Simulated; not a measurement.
Trial structure of Cd2HgSe3, not yet relaxed:

```
Cd Hg Se
1.0
     4.22482    0.00000    0.00000
    -2.11241    3.65880    0.00000
     0.00000    0.00000   20.67605
Cd Hg Se
4 2 6
Cartesian
  2.1124 1.2196 10.3377
  2.1124 1.2196 17.2297
  0.0000 2.4392 6.8917
  0.0000 2.4392 20.6757
  2.1124 1.2196 3.4457
  0.0000 2.4392 13.7837
  2.1124 1.2196 6.0368
  2.1124 1.2196 12.9288
  2.1124 1.2196 19.8208
  0.0000 2.4392 2.5908
  0.0000 2.4392 9.4828
  0.0000 2.4392 16.3748
```

These are results of DFT PBE, scalar-relativistic, plane waves, PAW, not measurements. Settings: cutoff 420 eV, Γ-centred mesh 6×6×1 on the computed 12-atom cell, Gaussian smearing of 0.10 eV; no spin polarisation.

Energies over the elements count from the elements' standard structures at the same level, with no fitted energy shifts. The references include crystalline Hg.

Q: What does a single point on this coarse mesh give?

A: The pressure is 7.1 GPa (the mean over three directions, positive in compression), the largest force is 0.19 eV/Å, and the energy is −0.42 eV/atom against the elements. The shortest distance is 2.58 Å.

Q: How much does it gain on relaxing, and where does it end?

A: Relaxing gains under 0.1 eV/atom (the start's value is from the coarse mesh, so the gain is rough) in 8 ionic steps and ends at −0.49 eV/atom on the finer mesh. The symmetry stays P6_3mc (No. 186). The volume per atom grows by 12.9 %, from 26.6 to 30.1 Å³. The shortest distance goes from 2.58 Å (Cd–Se and Hg–Se) to 2.69 Å (Cd–Se). Conventional cell: a = 4.399 Å, c = 21.539 Å. Cd on its first site is surrounded by 4 Se at 2.69 Å; around Hg lie 4 Se at 2.70–2.71 Å; around Se on its first site lie 3 Cd at 2.69 Å and 1 Hg at 2.71 Å; 3 more sites not described.

The last run used a 12×12×2 mesh (in the run's order of axes) for its 12-atom cell and Gaussian smearing of 0.10 eV. These runs have no spin–orbit coupling, which can matter for Hg. The reference form of Se is held partly by dispersion forces, which this level lacks. The relaxation can't lower the symmetry of the start. Symmetry constrained the relaxation, so the result can be a saddle point.

Wall time of the runs with 12 atoms in the input, where recorded: PBE single point, 21 s; PBE cell relaxation (2 runs), 2.2 to 12 min each. They ran on one thread of Intel Xeon at 2.7 GHz. Launch command: `dft run input.yaml --threads 1 --pin off --max-ram 2560MiB --backend cpu --events-out ev --progress --plain --runs-dir out`. This isn't a like-for-like benchmark. The hosts were shared, and the program was a development build.
